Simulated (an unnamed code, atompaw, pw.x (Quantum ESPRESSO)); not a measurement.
Zr (Z = 40): does the PAW (atompaw) potential hold in the solid?

```json
{
 "Element": "zirconium (Zr)",
 "Generator": "atompaw 4.2.0.5",
 "Type": "PAW",
 "Functional": "PBEsol",
 "Relativity": "scalar-relativistic",
 "Frozen core": "[Ar] 3d10 4s2",
 "Valence charge": "10",
 "Reference configuration": "4p6 4d2 5s2 5p0",
 "Partial waves": "5s (bound): rc 3.00 bohr; 5s channel at 0.95 Ry: rc 3.00 bohr; 4p (bound): rc 2.40 bohr; 5p (bound, empty): rc 3.00 bohr; 4d (bound): rc 2.00 bohr; 4d channel at 0.05 Ry: rc 2.00 bohr",
 "Local potential": "bessel scheme, radius 2.30 bohr",
 "Core correction": "smooth core density matched at 2.35 bohr",
 "Augmentation charge": "besselshape compensation charge, radius 2.70 bohr; PAW radius 3.00 bohr; waves and projectors: custom rrkj vanderbiltortho"
}
```

Atomic tests: cutoffs needed: 21 Ry and 30 Ry (the cutoffs (Ry, on a coarse ladder) from which the occupation-weighted sum of valence levels, in a spherical-Bessel basis at the reference potential, stays within 10 and 1 mRy of its value at 400 Ry); ghost test: no extra level below or beside the all-electron valence levels (s, p, d, f tested) (spherical-Bessel basis up to 400 Ry, 20 bohr box); lowest eigenvalue of the overlap operator: 0.50 (s channel).

Crystal test: bcc Zr in pw.x 7.5, no spin, 13³ k-points, Fermi–Dirac smearing 0.01 Ry, cutoffs 40/400 Ry. The reference is all-electron LAPW (unnamed code) with the same functional, mesh and smearing; V0 and B0 come from Birch–Murnaghan fits to the pressures at five volumes. Errors are pseudo minus all-electron; Δ is the rms difference of the E(V) curves that follow from these fits, minima aligned, over ±6 % about the mean V0. Mesh and smearing are coarse, so the numbers serve the comparison and aren't converged zero-temperature values; the lattice is a test structure that the element need not adopt.

| V (Å³/atom) | P all-electron (GPa) | P pseudo (GPa) |
| --- | --- | --- |
| 21.067 | 4.13 | 5.25 |
| 21.622 | 1.50 | 2.47 |
| 22.176 | -0.86 | -0.02 |
| 22.730 | -2.98 | -2.25 |
| 23.285 | -4.88 | -4.26 |

All-electron: a0 = 3.529 Å (V0 = 21.97 Å³/atom), B0 = 92.2 GPa.

Pseudopotential: mean pressure error (GPa): +0.86; a0 (Å): 3.539; a0 error (%): +0.31; B0 error (%): +2.4; Δ (meV/atom): 4.2.

**Question.** At the middle volume, how do free energy and pressure move when the wave cutoff is lowered (ecutrho held at 400 Ry)?

**Answer.**

```tsv
cutoff (Ry)	shift of F (meV/atom)	shift of P (GPa)
18	+372.7	-11.01
24	+22.6	-1.11
32	+6.4	+0.04
```

The run at the middle volume (84 k-points, 8 iterations) took about 9 s on one core of a shared host (Intel(R) Xeon(R) Platinum 8488C, 96 threads, 744 GiB, load 23).
